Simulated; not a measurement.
Method: DFT PBE, scalar-relativistic, plane waves, PAW. All cells share a 420 eV cutoff and Γ-centred k meshes spaced at most about 0.3 Å⁻¹ (about 0.25 or finer for metals, 2π included). No spin polarisation.

All energies are static (0 K, no zero-point motion).

Two forms of AlAs3 were relaxed alike.

A.

```
CELL_PARAMETERS angstrom
5.69042 0.00000 0.00000
0.00000 3.77889 3.81892
0.00000 -3.77889 3.81892
ATOMIC_POSITIONS crystal
Al 0.22122 0.06641 0.56641
Al 0.77878 0.56641 0.06641
As 0.71644 0.54459 0.55933
As 0.28356 0.55933 0.54459
As 0.76553 0.07986 0.57986
As 0.71644 0.05933 0.04459
As 0.23447 0.57986 0.07986
As 0.28356 0.04459 0.05933
```

B.

```
CELL_PARAMETERS angstrom
4.05720 0.00000 0.00000
-2.02860 3.51364 0.00000
0.00000 0.00000 13.21925
ATOMIC_POSITIONS crystal
Al 0.33333 0.66667 0.25000
Al 0.66667 0.33333 0.75000
As 0.00000 0.00000 0.25000
As 0.00000 0.00000 0.75000
As 0.33333 0.66667 0.54682
As 0.66667 0.33333 0.04682
As 0.33333 0.66667 0.95318
As 0.66667 0.33333 0.45318
```

Problem. Which would you expect to be lower, and how large is the difference?

Solution. A is lower, by 159 meV/atom. A has space group Aem2 (No. 39), 20.5 Å³/atom and no gap on its mesh; B has space group P6_3/mmc (No. 194), 23.6 Å³/atom and no gap. Counting As atoms around Al (those within 1.25 times the shortest such distance or 1.15 times the sum of covalent radii, 1.27 where that leaves under three; a plus sign parts nearer from farther groups), A has Al 5+1 and B has Al 3. A holds As–As chains (shortest 2.47 Å); in B the shortest As–As distance is 2.65 Å, near bonding range too. Origin: A, invented, then shaken at random and relaxed again; B, invented.

Weakly bound directions are ill-defined at this level, which has no dispersion term (P6_3/mmc), and this can change margins and order among such cells. Cells relaxed within their symmetry can be saddle points.
